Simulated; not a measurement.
All numbers below come from DFT PBE, scalar-relativistic, plane waves, PAW. All cells share a 420 eV cutoff and Γ-centred k meshes spaced about 0.3 Å⁻¹ or finer (0.25 for metals, 2π included). No spin polarisation.

This relaxed Ir4W cell comes from a structure search over trial cells.

Space group P4/mmm (No. 123). a = 5.643 Å, b = 5.643 Å, c = 2.747 Å, α = 90.00°, β = 90.00°, γ = 90.00°
```csv
atom,site,symmetry,x,y,z
Ir,4k,m.2m,0.2821,0.2821,0.5000
W,1a,4/mmm,0.0000,0.0000,0.0000
```

**Question.** Is this structure dynamically stable?

**Answer.** As far as tested, yes. The phonons on a 1×1×4 q mesh of the computed 5-atom cell show no imaginary mode. (Phonon run: 6×6×12 k mesh, Gaussian smearing of 0.10 eV.) After random moves of the atoms it relaxes back. The optical modes at Γ run from 27 to 200 cm⁻¹, and the highest mode on the mesh lies at 249 cm⁻¹. Around Ir lie 2 Ir at 2.46 Å, 2 W at 2.64 Å and 2 Ir at 2.75 Å; W has 8 Ir at 2.64 Å and 2 W at 2.75 Å. The phonon run warned that its eigensolver hadn't fully converged.

Spin–orbit coupling, which can matter for Ir and W, is left out. Phonons of metals hang on the k mesh and the smearing.

Wall time of the runs, where recorded: PBE cell relaxation (5 atoms), 61 s on one thread; PBE phonon run, 3.4 min on 3 threads. They ran on Intel Xeon Platinum 8375C (Ice Lake). This isn't a like-for-like benchmark. The hosts were shared, so the times are rough. The program was a development build.
